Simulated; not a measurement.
System: CaCuOF, 4 atoms in the cell.

```yaml
crystal:
  lattice:
    - [1.60239, -0.85306, 5.36999]
    - [-0.01336, 2.03766, 5.43126]
    - [-1.71868, -0.90478, 5.39585]
  atoms:
    - { symbol: Cu, position: [0.77089, 0.59310, 0.11043] }
    - { symbol: Ca, position: [0.28681, 0.04224, 0.62355] }
    - { symbol: O, position: [0.01890, 0.90679, 0.35303] }
    - { symbol: F, position: [0.48837, 0.32131, 0.87903] }
```
Lattice in Å, positions in fractions of it.

All numbers below come from PBE+U, plane waves, PAW datasets (generated soft set 1).

Cutoff 420 eV; k-mesh 3×3×3 Γ-centred; Fermi–Dirac smearing of 0.15 eV; starting moments Cu1 0.5 μB; U(eff) = 7 eV on Cu d (Dudarev, default projectors).

As given, the pressure is 0.90 GPa.

```
atom  Fx (eV/Å)  Fy (eV/Å)  Fz (eV/Å)  moment (μB)
 Cu1     -0.182      0.192     -1.909         0.00
 Ca2      0.006      0.037      2.224         0.00
  O3     -0.036     -0.170     -2.503         0.00
  F4      0.212     -0.059      2.189         0.00
```

**Question.** The cell is scaled to 98 % of its volume at fixed fractional coordinates. What happens?

**Answer.** The pressure increases by 1.88 GPa to 2.78 GPa, a clamped-ion bulk modulus of about 93 GPa at this volume, and the free energy changes by +3.0 meV/atom.

```csv
atom,Fx (eV/Å),Fy (eV/Å),Fz (eV/Å),moment (μB)
Cu1,-0.188,0.212,-1.927,0.00
Ca2,0.002,0.050,2.293,0.00
O3,-0.045,-0.198,-2.576,0.00
F4,0.230,-0.065,2.211,0.00
```

The stress includes the program's correction for the finite plane-wave basis.

All starting moments vanished in the run, so it ended non-magnetic; a magnetic state may lie lower. The k-mesh is coarse, so these values belong to this mesh and can lie far from the converged ones. The cell is a model and need not be the structure known for this compound.
